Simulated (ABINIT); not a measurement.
TePd:

```
Pd Te
1.0
     3.63109    0.00000    0.00000
     0.00000    3.63109    0.00000
     0.00000    0.00000    3.63109
Pd Te
1 1
Direct
  0.00000 0.00000 0.00000
  0.50000 0.50000 0.50000
```

Measurements of this composition are mostly on another form, of space group No. 194.

```yaml
Program: ABINIT 10.8.3 (patched build)
Task: single point
Functional: PBE
Potentials_or_basis: JTH PAW PBE v2.0
Cutoff: 599 eV
k_mesh: 7 × 7 × 7
Occupations: fermi-dirac, width 0.05 eV
Spin: no spin polarisation
```

On this cell: pressure -10.3 GPa; largest force zero by symmetry; band gap on the k mesh none (metal or under the smearing width).

The same run follows on a disturbed copy (atoms moved at random, drawn with an rms of 0.05 Å):

```xyz
2
Lattice="3.6311 0.0000 0.0000 0.0000 3.6311 0.0000 0.0000 0.0000 3.6311" Properties=species:S:1:pos:R:3 pbc="T T T"
Pd    0.0329    0.0070   -0.0094
Te    1.7741    1.8213    1.8165
```

What does the disturbed cell give?

The energy (extrapolated to zero smearing) moves by -1.1 meV/atom; pressure -10.2 GPa; largest force 0.062 eV/Å; band gap on the k mesh none (metal or under the smearing width).

Forces in eV/Å, atoms in the order of the input:
```
Pd   0.062  0.001 -0.008
Te  -0.062 -0.001  0.008
```

The energy falls, though the first cell shows no forces: that form is unstable against this distortion, unless noise or another electronic state is at work.

Time and hardware: of two timed runs behind this (PBE single point; inputs of 2 atoms), the shorter took 26 s of wall time and the longer 2.9 min, on one thread of Arm Neoverse V2. Launch command: `abinit run.abi > log 2>&1`. The hosts were shared, so the times are rough.
